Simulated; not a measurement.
# Structures of TaInC: which is lowest?

Plane-wave DFT with scalar-relativistic PAW potentials, cutoff 420 eV, Γ-centred meshes chosen by cell and gap, Gaussian smearing with energies taken to zero width. Every cell was relaxed (cell and atoms) in a run of its own, within the symmetry of its start. Functional: PBE.

Relaxed structures (starts from databases or built by putting these elements on another compound's sites):
A. P4/nmm, 6 atoms in the computed cell, a = 3.562 Å, c = 7.619 Å; sites (symmetry × multiplicity) Ta 4mm × 2, In -4m2 × 2, C 4mm × 2; start: built
B. P4/nmm, 6 atoms in the computed cell, a = 4.132 Å, c = 6.915 Å; sites (symmetry × multiplicity) Ta -4m2 × 2, In 4mm × 2, C 4mm × 2; start: built

Task: Rank them by energy. Could pressure change the order?

Result:
| structure | group | E − E(lowest) (meV/atom) | V (Å³/atom) | gap on mesh (eV) |
| --- | --- | --- | --- | --- |
| B | P4/nmm | 0.0 | 19.67 | 0.00 |
| A | P4/nmm | 594 | 16.12 | 0.00 |

B is lowest, 594 meV/atom under A. A is denser by 3.56 Å³/atom, so pressure favours it: ΔE/ΔV, with ΔE in eV and 1 eV/Å³ = 160.2 GPa, gives about 27 GPa for equal enthalpy if both cells were rigid; at such pressures compression changes ΔV much, so this is a scale only. Other structures may lie lower than all of these, and vibrations aren't counted.

Spin-orbit coupling is left out, which matters for the bands of heavy elements.

Timing: of two timed runs behind this (PBE cell relaxation; inputs of 6 atoms), the shorter took 81 s of wall time and the longer 1.8 min, on one thread of Arm Neoverse V2. Launch command: `dft run input.yaml --threads 1 --pin off --max-ram 2560MiB --backend cpu --events-out ev --progress --plain --runs-dir out`. The hosts were shared with other jobs. The program was a development build.
